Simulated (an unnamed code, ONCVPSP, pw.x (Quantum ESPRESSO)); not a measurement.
From atom to crystal: ONCV potential for thorium (Th)

```
Element                 : Th
Generator               : ONCVPSP 4.0.1.1 (patched build)
Type                    : optimised norm-conserving Vanderbilt (ONCV)
Functional              : PBE
Relativity              : scalar-relativistic
Frozen core             : [Xe] 4f14 5d10
Valence charge          : 12
Reference configuration : 6s2 6p6 6d2 7s2
Partial waves           : 6s+7s: rc 2.10 bohr, ncon 4, nbas 9, qcut 5.2 1/bohr, 3 projectors, debl 0.4 Ha; 6p: rc 1.80 bohr, ncon 4, nbas 8, qcut 4.1 1/bohr, 1 projector; 6d: rc 2.85 bohr, ncon 4, nbas 7, qcut 3.4 1/bohr, 1 projector; f scattering state at 0.11 Ha: rc 2.90 bohr, ncon 4, nbas 8, qcut 4.3 1/bohr, 2 projectors, debl 1.9 Ha
Local potential         : polynomial inside 1.55 bohr (lpopt 5, dvloc0 2 Ha)
Core correction         : Teter function fitted to the true core (icmod 2), fcfact 0.65
```

In the f channel the program set the typed energies aside and used -0.140, 1.760 Ha.

Crystal test: fcc Th in pw.x 7.5, no spin, 11³ k-points, Fermi–Dirac smearing 0.01 Ry, cutoffs 140/560 Ry. The reference is all-electron LAPW (unnamed code) with the same functional, mesh and smearing; V0 and B0 come from Birch–Murnaghan fits to the pressures at five volumes. Errors are pseudo minus all-electron; Δ is the rms difference of the E(V) curves that follow from these fits, minima aligned, over ±6 % about the mean V0. Mesh and smearing are coarse, so the numbers serve the comparison and aren't converged zero-temperature values; the lattice is a test structure that the element need not adopt.

All-electron: a0 = 5.052 Å (V0 = 32.24 Å³/atom), B0 = 53.1 GPa.

**Question.** How far does the potential miss the all-electron equation of state?

**Answer.** mean pressure error (GPa): -1.33; a0 (Å): 5.003; a0 error (%): -0.96; B0 error (%): -4.8; Δ (meV/atom): 10.6. This is a poor potential for the solid.

```tsv
V (Å³/atom)	P all-electron (GPa)	P pseudo (GPa)
31.235	1.76	0.13
32.057	0.30	-1.16
32.879	-1.02	-2.32
33.701	-2.21	-3.39
34.523	-3.29	-4.37
```

**Question.** At the middle volume, how do free energy and pressure move when the wave cutoff is lowered (ecutrho kept at four times it)?

**Answer.**

| cutoff (Ry) | shift of F (meV/atom) | shift of P (GPa) |
| --- | --- | --- |
| 63 | +183.8 | -1.67 |
| 84 | +120.8 | -0.10 |
| 112 | +37.7 | -1.24 |

The run at the middle volume (56 k-points, 10 iterations) took about 4.6 min on one core of a shared host (Neoverse-N1, 64 threads, 124 GiB, load 60).
